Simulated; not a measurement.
**ScF3 (ReO3 type): other levels of theory at one geometry**

The task here is to estimate one member of a computed series from the others.

Method: DFT at several levels, plane waves, PAW.

## The starting structure

Symmetry: Pm-3m, No. 221, cubic system. Conventional cell: a = 4.063 Å, b = 4.063 Å, c = 4.063 Å, α = 90.00°, β = 90.00°, γ = 90.00°. Sc (site symmetry m-3m) is surrounded by 6 F at 2.03 Å. Around F (site symmetry 4/mmm) lie 2 Sc at 2.03 Å.

Structure file:

```
CELL_PARAMETERS angstrom
4.06306 0.00000 0.00000
0.00000 4.06306 0.00000
0.00000 0.00000 4.06306
ATOMIC_POSITIONS crystal
Sc 0.00000 0.00000 0.00000
F 0.50000 0.00000 0.00000
F 0.00000 0.00000 0.50000
F 0.00000 0.50000 0.00000
```

This cell comes from an earlier session at PBE: 16.769 Å³/atom at 0.00 GPa, on a 8×8×8 mesh, gap on the mesh 6.14 eV.

Levels to run: PBE+SOC; r²SCAN; PBEsol; LDA; HSE06. Hardware: 4 threads of Arm Neoverse V2, shared host.

The first run:

Input file input.yaml:

```yaml
crystal:
  lattice:
    - [4.0630640146, 0.0, 0.0]
    - [0.0, 4.0630640146, 0.0]
    - [0.0, 0.0, 4.0630640146]
  atoms:
    - { symbol: Sc, position: [0.0, 0.0, 0.0] }
    - { symbol: F, position: [0.5, 0.0, 0.0] }
    - { symbol: F, position: [0.0, 0.0, 0.5] }
    - { symbol: F, position: [0.0, 0.5, 0.0] }
basis:
  ecutwfc: 420
  ecutrho_ratio: 4
kpoints:
  mp_grid: { grid: [8, 8, 8] }
hamiltonian:
  xc: pbe
scf:
  occupations: { method: gaussian, width: 0.05 }
output:
  forces: true
  stress: true
  eigenvalues: true
  populations: true
  dos: { projected: true, de: 0.02 }
  write_density: true
  write_potential: true
  elf: true
  volumetric_format: npy
magnetization:
  noncollinear: true
  spin_orbit: true
```

Started as:

```sh
$ dft run input.yaml --threads 4 --pin off --max-ram 7168MiB --backend cpu --events-out ev --progress --plain --runs-dir out
```

Among the steps run: PBE+SOC; r²SCAN; PBEsol; LDA; HSE06.

One of the session's tables, all rows but one given; the rest of the session is left out.

```
  level  gap on the mesh (eV)  pressure (GPa)
    PBE                  6.14             0.0
    LDA                     ?               ?
 PBEsol                  6.10            -2.8
PBE+SOC                  6.13             0.0
 r²SCAN                  6.85            -2.3
  HSE06                  8.66            -2.0
```

**Question.** Estimate the row for LDA.

As computed: gap on the mesh (eV): 6.02; pressure (GPa): -6.2. In the column «gap on the mesh (eV)» it is the lowest.

The pressure runs from -6.2 GPa (LDA) to 0.0 GPa (PBE+SOC); a negative pressure means that level wants a smaller cell, a positive one a larger cell. The gap is widest with HSE06 (8.66 eV) and narrowest with LDA (6.02 eV). Total energies of different levels have different zeros and can't be compared.

Caveats from the session: Warnings in the runs' records: xc potential rough in thin density, stress scf threshold loose, stress exchange threshold loose.

Wall-clock times with 4 atoms in the input: PBEsol single point, 0.83 s; LDA single point, 0.88 s; r2SCAN single point, 1.8 s; PBE single point with spin-orbit coupling, 5.8 s; HSE06 single point, 6.5 s; PBE single point, 7.5 s. They ran on 4 threads of Arm Neoverse V2. Each time covers all that its run computed. The machines were shared with other jobs. The program was a development build.
